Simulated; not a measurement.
# BN and its competing phases

Computed with DFT PBE, scalar-relativistic, plane waves, PAW. Settings: cutoff 420 eV, Γ-centred meshes spaced at most about 0.3 Å⁻¹ (2π included), Gaussian smearing. No spin polarisation.

Formation energies are uncorrected and refer to the elements' standard structures at the same level (N₂ as a molecule).

All energies are static (0 K, no zero-point motion). Weakly bound directions are ill-defined at this level, which has no dispersion term (P6_3/mmc), and this can change margins and order among such cells.

The competitors are the elements and 2 reference phases of this chemical system (from databases or known types: B13N2, BN), relaxed at the same level; other known phases may be missing.

The candidate was reached from: BN type, changed on relaxing. This is a two-dimensional sheet: the third axis spans vacuum and isn't periodic.

```xyz
2
Lattice="2.5121 -0.0042 0.0000 -1.2524 2.1776 0.0000 0.0000 0.0000 23.9016" Properties=species:S:1:pos:R:3 pbc="T T F"
B     1.2515    2.1616    7.5000
N     1.2491    0.7113    7.5000
```

Question: Where does it stand against these competitors?

Answer: Too close to call. Its formation energy is -1.250 eV/atom. The lowest competing phase at this composition is this:

| phase | space group | source | share of atoms | ΔE_f (eV/atom) |
| --- | --- | --- | --- | --- |
| BN | P6_3/mmc (No. 194) | Materials Project | 1.0000 | -1.252 |

The candidate lies level with this phase within the noise. Checks: phonons real on a 3×3×1 q mesh, imaginary between its points (to 21i cm⁻¹, which can come from the interpolation).
